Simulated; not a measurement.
All numbers below come from DFT PBE, scalar-relativistic, plane waves, PAW. All cells share a 420 eV cutoff and Γ-centred k meshes spaced about 0.3 Å⁻¹ or finer (0.25 for metals, 2π included). No spin polarisation.

Relaxed structures of In3BiN2, with energies over the first row. Coordination counts N atoms around Bi and In (those within 1.25 times the shortest such distance or 1.15 times the sum of covalent radii; a plus sign parts nearer from farther groups; the shortest distance is added where it is long for a bond; a slash parts the counts of unlike sites).

| # | form | sites | V (Å³/atom) | coordination | ΔE (meV/atom) |
| --- | --- | --- | --- | --- | --- |
| 1 | P-3m1 | In 2d, 1b; Bi 1a; N 2d | 18.8 | In 3/6, Bi 6+6 from 4.7 Å | 0 |
| 2 | Cmmm | In 4e, 2d; Bi 2a; N 4j | 36.7 | In 4 from 3.2 Å/4+4 from 4.2 Å, Bi 8 from 4.5 Å | 53 |
| 3 | Amm2 | In 2b, 4d; Bi 2b; N 2a, 2b | 20.3 | In 3, Bi 9 from 3.5 Å | 53 |
| 4 | Cmmm | In 2c, 4e; Bi 2a; N 4j | 19.5 | In 2/4, Bi 12 from 3.9 Å | 85 |

A further structure, relaxed alike:

```
CELL_PARAMETERS angstrom
3.23608 1.86835 9.00720
-3.23608 1.86835 9.00720
0.00000 -3.73671 9.00720
ATOMIC_POSITIONS crystal
In 0.50000 0.50000 0.00000
In 0.00000 0.50000 0.50000
In 0.50000 0.00000 0.50000
Bi 0.00000 0.00000 0.00000
N 0.52040 0.52040 0.52040
N 0.47960 0.47960 0.47960
```

Question: Place it among the others.

Answer: It is the lowest, 75 meV/atom below row 1, with space group R-3m (No. 166) and 54.5 Å³/atom. Counting N atoms around Bi and In, this cell has In 2+2 from 4.4 Å, Bi 6+6 from 5.4 Å and row 1 has In 3/6, Bi 6+6 from 4.7 Å. This cell holds N–N pairs as short as in free N₂ molecules (shortest 1.10 Å); in row 1 the shortest N–N distance is 3.31 Å. In has 4 In at 3.24 Å and 2 Bi at 3.24 Å; Bi has 6 In at 3.24 Å; N is surrounded by 1 N at 1.10 Å.

Even the lowest cell shown lies +0.25 eV/atom against the elements' standard structures at this level. For metals, differences of a few meV/atom aren't resolved. No dispersion correction is applied, so the spacing and binding between layers, chains or molecules are poorly described (R-3m), and this can change margins and order among such cells. These runs have no spin–orbit coupling, which can matter for Bi. With atoms moved at random, the further cell (by 15 meV/atom) fell into a lower structure. Row 1, row 2, row 3 and row 4 had no clear such test and can be saddle points. Some structure types and database cells were kept out of the candidates from the start, so a known form may be missing.

Wall-clock times, where recorded: PBE cell relaxation (5 runs, 6 atoms), 52 s to 3.8 min each on one thread; PBE phonon run, 8.1 min on 3 threads. They ran on Arm Neoverse V1. Launch command of the longest: `dft run input.yaml --threads 3 --pin off --max-ram 7680MiB --backend cpu --events-out ev --progress --plain --runs-dir out`. Each time covers all that its run computed. The hosts were shared with other jobs. The program was a development build.
